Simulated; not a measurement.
Theory: DFT PBE, scalar-relativistic, plane waves, PAW, and for the lanthanide a 4f-in-core norm-conserving potential. Cutoff 690 eV, Γ-centred meshes of about 0.25 Å⁻¹ or finer for metals and 0.3 Å⁻¹ for insulators (2π included), Gaussian smearing. No spin polarisation.

Relaxed structures of Tb2Tl, with energies over the first row. Coordination counts all near atoms (those within 1.25 times the shortest distance at each site; a plus sign parts nearer from farther groups; a slash parts the counts of unlike sites).

```tsv
#	form	sites	V (Å³/atom)	coordination	ΔE (meV/atom)
1	Cu2Sb type, P4/nmm	Tb 2c, 2a; Tl 2c	29.8	Tb 5+4/8+4, Tl 9	0
2	fluorite type, Fm-3m	Tb 8c; Tl 4a	33.2	Tb 4+6, Tl 8	173
```

A further structure, relaxed alike:

```cif
data_structure
_symmetry_space_group_name_H-M 'P-3m1'
_symmetry_Int_Tables_number 164
_cell_length_a 5.2745
_cell_length_b 5.2745
_cell_length_c 3.6799
_cell_angle_alpha 90.000
_cell_angle_beta 90.000
_cell_angle_gamma 120.000
_cell_volume 88.66
loop_
_atom_site_label
_atom_site_type_symbol
_atom_site_symmetry_multiplicity
_atom_site_Wyckoff_symbol
_atom_site_fract_x
_atom_site_fract_y
_atom_site_fract_z
_atom_site_occupancy
Tb1 Tb 2 d 0.33333 0.66667 0.27006 1
Tl1 Tl 1 a 0.00000 0.00000 0.00000 1
```

Task: Place it among the others.

Result: It falls between rows 1 and 2, 76 meV/atom above row 1, with space group P-3m1 (No. 164) and 29.6 Å³/atom. Counting all near atoms, this cell has Tb 11, Tl 6+2 and row 1 has Tb 5+4/8+4, Tl 9. Around Tb lie 3 Tl at 3.20 Å, 8 Tb at 3.48–3.68 Å and 3 Tl at 4.06 Å; around Tl lie 6 Tb at 3.20 Å, 2 Tl at 3.68 Å and 6 Tb at 4.06 Å.

These runs have no spin–orbit coupling, which can matter for Tl. Row 1 has imaginary phonons (to 55i cm⁻¹ on its k mesh, which matters in a metal), so it may be a saddle point. A kick in its own cell came back all the same. Other cells relaxed within their symmetry can be saddle points. The part of the Crystallography Open Database at hand lists Tb2Tl in space group No. 194, which no cell shown has.

The lanthanide is trivalent by construction, without f bands, f moments or other valences.

Wall time of the runs, where recorded: PBE cell relaxation (3 runs, 3 to 6 atoms), 70 s to 7.9 min each on one thread; PBE phonon run, 28 min on 3 threads. They ran on Intel Xeon at 2.5 GHz (Skylake/Cascade Lake). Launch command of the longest: `dft run input.yaml --threads 3 --pin off --max-ram 8448MiB --backend cpu --events-out ev --progress --plain --runs-dir out`. This isn't a like-for-like benchmark. The hosts were shared with other jobs. The program was a development build.
